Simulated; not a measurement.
A trial cell of Ga2SbP3, before relaxation:

```
CELL_PARAMETERS angstrom
6.07756 0.00000 0.00000
-3.03878 5.26332 0.00000
0.00000 0.00000 3.62390
ATOMIC_POSITIONS crystal
Ga 0.33333 0.66667 0.00000
Ga 0.66667 0.33333 0.00000
Sb 0.00000 0.00000 0.00000
P 0.50000 0.00000 0.50000
P 0.50000 0.50000 0.50000
P 0.00000 0.50000 0.50000
```

The calculation used DFT PBE, scalar-relativistic, plane waves, PAW. Cutoff 420 eV, Gaussian smearing, Γ-centred meshes. Cell and atoms relax on a converged mesh. In metals the finer mesh still leaves noise of several meV/atom or more. The steps can't lower the symmetry of their start. No spin polarisation.

A guess keeps its type if space group and coordination stay and the shape of the cell changes little (axis ratios within about 15 %, angles within 6°); the volume may change.

Q: Does it keep its structure type, or change into something else?

A: It keeps its type. The symmetry stays P6/mmm (No. 191). The volume per atom grows by 2.7 %, from 19.3 to 19.8 Å³. The shortest distance stays 2.52 Å (Ga–P). The ratio c/a of the conventional cell changes by a factor of 0.94. Counting neighbours within 15 % of an atom's shortest distance, the start has Ga 6, P 4, Sb 20 and the end Ga 6, P 4, Sb 20.

The last run used a 6×6×10 mesh (in the run's order of axes) for its 6-atom cell and Gaussian smearing of 0.10 eV. These runs have no spin–orbit coupling, which can matter for Sb. A structure relaxed within its symmetry needn't be a true minimum. Another cell of Ga2SbP3 relaxed alike, in P6_3/mmc, lies 251 meV/atom lower, so this cell isn't the stable form at this level.

Wall times, where recorded: PBE single point (6 atoms), 3.8 s; PBE cell relaxation (2 runs, 6 to 12 atoms), 97 s to 9.5 min each. They ran on one thread of Intel Xeon Platinum 8375C (Ice Lake). Launch command: `dft run input.yaml --threads 1 --pin off --max-ram 2560MiB --backend cpu --events-out ev --progress --plain --runs-dir out`. Each time covers all that its run computed. The hosts were shared with other jobs. The program was a development build.
